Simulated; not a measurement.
**Is this Zr3TiGe8 structure a true minimum?**

The structure comes from a generated guess, relaxed at this level; another structure or a mixture of phases may lie lower.

Computed with DFT PBE, scalar-relativistic, plane waves, PAW. Cutoff 420 eV; k points 8×8×4 on the computed 12-atom cell (Γ-centred); Gaussian smearing, width 0.10 eV; no spin polarisation.

The cell below (12 atoms, space group C222 (No. 21)) is relaxed within its symmetry.

```yaml
crystal:
  lattice:
    - [2.61475, -4.57589, 0.00000]
    - [2.61475, 4.57589, 0.00000]
    - [0.00000, 0.00000, 8.93989]
  atoms:
    - { symbol: Zr, position: [0.00000, 0.00000, 0.00000] }
    - { symbol: Zr, position: [0.00000, 0.50000, 0.25147] }
    - { symbol: Zr, position: [0.50000, 0.00000, 0.74853] }
    - { symbol: Ti, position: [0.50000, 0.50000, 0.50000] }
    - { symbol: Ge, position: [0.50000, 0.50000, 0.83247] }
    - { symbol: Ge, position: [0.00000, 0.00000, 0.34069] }
    - { symbol: Ge, position: [0.00000, 0.50000, 0.91158] }
    - { symbol: Ge, position: [0.50000, 0.00000, 0.41644] }
    - { symbol: Ge, position: [0.00000, 0.50000, 0.58356] }
    - { symbol: Ge, position: [0.50000, 0.00000, 0.08842] }
    - { symbol: Ge, position: [0.50000, 0.50000, 0.16753] }
    - { symbol: Ge, position: [0.00000, 0.00000, 0.65931] }
```

For the test it was strained at random (σ = 1.5 % a component), the atoms were moved at random (σ = 0.10 Å), and all was relaxed again on a coarse 6×6×4 mesh (in the run’s order of axes) with 0.20 eV smearing, with no symmetry imposed.

Q: Does it come back?

A: It returns, within 1 meV/atom of the unmoved cell on that mesh and with the same symmetry when read at 0.1 Å (C2 at 0.01 Å, so small strains and shifts remain). So it is stable against the distortions that fit this cell and that this random move excites. Modes that don't fit the cell aren't tested.

Wall times with 12 atoms in the input, where recorded: PBE single point, 30 s; PBE cell relaxation (2 runs), 7.9 to 8.3 min each. They ran on 4 threads of Intel Xeon at 2.5 GHz (Skylake/Cascade Lake). Launch command: `dft run input.yaml --threads 4 --pin off --max-ram 8192MiB --backend cpu --events-out ev --progress --plain --runs-dir out`. Each time covers all that its run computed. The hosts were shared, and the program was a development build.
